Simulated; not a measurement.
The cell is MgS as a honeycomb monolayer; cell and atoms were relaxed with r2SCAN. In-plane lattice: a = 4.077 Å, b = 4.077 Å, γ = 120.0°; thickness between the outer nuclei 0.00 Å. Mg is surrounded by 3 S at 2.35 Å; S is surrounded by 3 Mg at 2.35 Å.

```cif
data_structure
_symmetry_space_group_name_H-M 'P 1'
_symmetry_Int_Tables_number 1
_cell_length_a 4.0769
_cell_length_b 4.0769
_cell_length_c 24.6000
_cell_angle_alpha 90.000
_cell_angle_beta 90.000
_cell_angle_gamma 120.000
_cell_volume 354.10
loop_
_atom_site_label
_atom_site_type_symbol
_atom_site_fract_x
_atom_site_fract_y
_atom_site_fract_z
_atom_site_occupancy
Mg1 Mg 0.33333 0.66667 0.33334 1
S1 S 0.66667 0.33333 0.33333 1
```
The sheet repeats along a and b alone.

5 runs of a plane-wave code on this cell differ in the functional (and in the settings that go with it). Levels are in eV from each run's valence top; v1 is the last filled band, c1 the first empty one.

Run A, mean stress 0.0 N/m (compression positive):
```tsv
point	v2	v1	c1	c2
Γ	-0.48	-0.48	4.11	6.00
M	-0.94	-0.10	5.58	5.75
K	-1.96	0.00	6.20	7.49
```

Run B, mean stress -0.7 N/m (compression positive):
```tsv
point	v2	v1	c1	c2
Γ	-0.49	-0.49	3.23	5.56
M	-0.95	-0.11	4.70	5.02
K	-1.99	0.00	5.41	6.74
```

Run C, mean stress 0.0 N/m (compression positive):
```tsv
point	v2	v1	c1	c2
Γ	-0.46	-0.46	4.48	6.24
M	-0.96	-0.11	6.07	6.23
K	-2.04	0.00	6.69	7.96
```

Run D, mean stress -0.2 N/m (compression positive):
```tsv
point	v2	v1	c1	c2
Γ	-0.45	-0.45	5.59	7.16
M	-0.96	-0.11	7.20	7.29
K	-2.08	0.00	7.78	9.02
```

Run E, mean stress +0.4 N/m (compression positive):
```tsv
point	v2	v1	c1	c2
Γ	-0.48	-0.48	3.43	5.41
M	-0.93	-0.10	4.92	5.19
K	-1.94	0.00	5.59	6.90
```

Question: Match the runs to LDA, PBE, r2SCAN, HSE06, r2SCAN0.

Answer: A is r2SCAN, B is LDA, C is HSE06, D is r2SCAN0, E is PBE. In order of the gap: LDA 3.23, PBE 3.43, r2SCAN 4.11, HSE06 4.48, r2SCAN0 5.59 eV.

The cell comes from a prototype generator: it can be a known phase or a hypothetical one. Spin polarisation is off.

The stress of a hybrid is loosely converged in these runs.

The meshes of the hybrids are coarse, so their gaps aren't converged to the digits shown.

Wall-clock times with 2 atoms in the input: LDA single point, 3.3 s on 2 threads; PBE band structure, 5 s on 2 threads; r2SCAN single point, 8.5 s on 2 threads; r2SCAN relaxation, 20 s on one NVIDIA H100 GPU, with 2 threads; PBE relaxation, 21 s on one NVIDIA H100 GPU, with 2 threads; HSE06 single point, 33 s on one NVIDIA H100 GPU, with 2 threads; r2SCAN0 single point, 38 s on one NVIDIA H100 GPU, with 2 threads. They ran on 2 threads of AMD EPYC 7R13 (Zen 3), plus one NVIDIA H100 GPU for 4 of the runs. This isn't a like-for-like benchmark. The hosts were shared with other jobs. The program was a development build.
